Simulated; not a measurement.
A relaxed cell of V2O5 is given with its symmetry left out. The cell was found from a structure generator's guess, not taken from experiment.

These are results of an electronic-structure code, DFT PBE, scalar-relativistic, plane waves, PAW, not measurements. Cutoff 420 eV, Γ-centred mesh, Gaussian smearing, no spin polarisation.

```xyz
7
Lattice="5.9000 0.0000 0.0000 -2.9500 5.1095 0.0000 0.0000 0.0000 4.8558" Properties=species:S:1:pos:R:3 pbc="T T T"
V     0.0000    3.4064    2.7867
V     2.9500    1.7032    2.7867
O     0.0000    3.4064    4.3738
O    -1.4750    2.5548    2.2567
O     1.4750    2.5548    2.2567
O     2.9500    0.0000    2.2567
O     2.9500    1.7032    4.3738
```

The zero of energy is the elements' standard structures at the same level (O₂ as a molecule); no fitted shifts are applied.

Q: What space group does it have?

A: P6mm (No. 183). Conventional cell: a = 5.900 Å, c = 4.856 Å. V has 1 O at 1.59 Å and 3 O at 1.78 Å; O on a site of symmetry 3m is surrounded by 1 V at 1.59 Å; around O on a site of symmetry 2mm lie 2 V at 1.78 Å.

Q: What is its formation energy per atom?

A: −2.320 eV/atom. It lies below the elements, which doesn't yet make it stable against other compounds or structures.

Q: Is it a metal?

A: No, the gap on the 6×6×6 mesh is 2.79 eV.

Q: From what recipe could a structure generator have reached it?

A: One such recipe: 5-connected net, bridging atoms on its edges, bridges bent (P6mm, No. 183). Other recipes can lead to the same cell.

The last run used a 6×6×6 mesh for its 7-atom cell and Gaussian smearing of 0.02 eV. Weakly bound directions are ill-defined at this level, which has no dispersion term. Kohn–Sham gaps at this level usually fall short of measured ones. No Hubbard U is applied to the 3d shell of V. Trial moments died out on the coarse mesh, so the last step has no spin; another magnetic start might hold. Symmetry constrained the relaxation, so the result can be a saddle point.

Wall times with 7 atoms in the input, where recorded: PBE single point, 31 s; PBE cell relaxation (2 runs), 3.2 to 4 min each. They ran on one thread of Arm Neoverse V1. Launch command: `dft run input.yaml --threads 1 --pin off --max-ram 2560MiB --backend cpu --events-out ev --progress --plain --runs-dir out`. The times give a sense of scale, and aren't a controlled comparison. The hosts were shared, so the times are rough. The program was a development build.
